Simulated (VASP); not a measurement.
CrTe:

```
CELL_PARAMETERS angstrom
0.00000 2.98967 2.98967
2.98967 0.00000 2.98967
2.98967 2.98967 0.00000
ATOMIC_POSITIONS crystal
Cr 0.50000 0.50000 0.50000
Te 0.00000 0.00000 0.00000
```

The cell comes from a database or a generator and needn't be the stable form of this composition.

Base run:

| Item | Value |
| --- | --- |
| Program | VASP 6.6.1 |
| Functional | PBEsol |
| Potentials or basis | VASP PAW PBE potentials, release 64 (Cr_pv, Te) |
| Cutoff | 520 eV |
| k mesh | 6 × 6 × 6 |
| Occupations | gaussian, width 0.05 eV |
| Spin | collinear spin, ferromagnetic start |
| Starting moments | [3.0, 0.0] μB |
| Fixed moment | 2 μB |
| Hubbard terms | Cr d U = 7 eV |

Its results: pressure -5.7 GPa; site moments Cr +1.65; Te +0.13 μB.

The run is repeated on the same cell with these changes: hubbard terms from Cr d U = 7 eV to Cr d U = 2 eV. What comes out?

Pressure -9.5 GPa; site moments Cr +1.85; Te -0.02 μB.

Caveats: the PAW data sets were made with another functional, which shifts forces and pressure a little; the total moment is fixed, so each spin has its own Fermi level; a cell with one magnetic atom can't hold antiferromagnetic order, which such compounds often take; the U is typed as a test and isn't derived for this compound.

Timing: of two timed runs behind this (PBEsol+U single point; inputs of 2 atoms), the shorter took 22 s of wall time and the longer 27 s, on one MPI rank of Intel Xeon 6975P-C (Granite Rapids). Launch command: `mpirun -np 1 vasp_std > vasp.out`. The hosts were shared with other jobs, which can slow a run.
